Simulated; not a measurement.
An O vacancy in monoclinic HfO2, 95 atoms, charge +1 (first site at 0.276, 0.629, 0.510 in fractions of the cell)

All numbers come from an electronic-structure code (PAW, plane waves, no spin–orbit coupling) at the single k point (¼, ¼, ¼) without its symmetry partners. The atoms were relaxed with PBEsol in a fixed cell; other functionals are single points on those atoms unless said otherwise. The valence top and gap of the host come from its small cell on a dense mesh, with the band extrema sought between the mesh points, lined up by the mean potential, PBEsol gap 3.97 eV, HSE06 gap 5.67 eV. The charge correction uses an assumed dielectric constant of 18.

Cell: a = 10.192 Å, b = 10.353 Å, c = 10.541 Å, α = 90.00°, β = 99.61°, γ = 90.00°.

Nearest atoms after relaxation, from the placed atom (for vacancies from the middle of the vacant sites): Hf at 2.22 Å, Hf at 2.23 Å, Hf at 2.31 Å, Hf at 2.32 Å, O at 2.42 Å, O at 2.44 Å, O at 2.55 Å, O at 2.58 Å.

Chemical potentials μ are those of reference phases of the elements at zero temperature by the same functional (the usual solids, diamond for C, grey Sn, and the molecules H2, N2, O2, F2, Cl2, Br2 and S8).

```
functional  E(defect) − E(host) − Σ nμ + q·E_VBM (eV)  monopole (eV)  alignment (eV)  formation energy at E_F = VBM (eV)  moment (μB)            wall time, shared host
    PBEsol                                       3.85           0.11           -0.08                                3.88          1.0  11 s on NVIDIA H100 (relaxation)
     HSE06                                       2.83           0.11           -0.08                                2.86          1.0              110 s on NVIDIA H100
```

HSE06 one-electron levels near the gap (the ten most localised at most), from the host's valence top, not corrected for the charge's images:

```csv
level (eV),spin,filling,atoms sharing it,element of the atom with most weight
-0.15,down,1.00,25.7,O
-0.15,up,1.00,26.7,O
-0.11,down,1.00,27.2,O
-0.11,up,1.00,28.3,O
2.50,up,1.00,10.4,Hf
4.56,down,0.00,10.2,Hf
5.78,up,0.00,27.9,Hf
5.88,down,0.00,60.4,spread
5.91,up,0.00,59.9,spread
5.95,down,0.00,68.2,spread
```

All elements are taken at their own reference at once; growth conditions shift these energies, within the limits that competing phases set.

One k point and a cell of this size can leave errors of several tenths of an eV in such numbers.
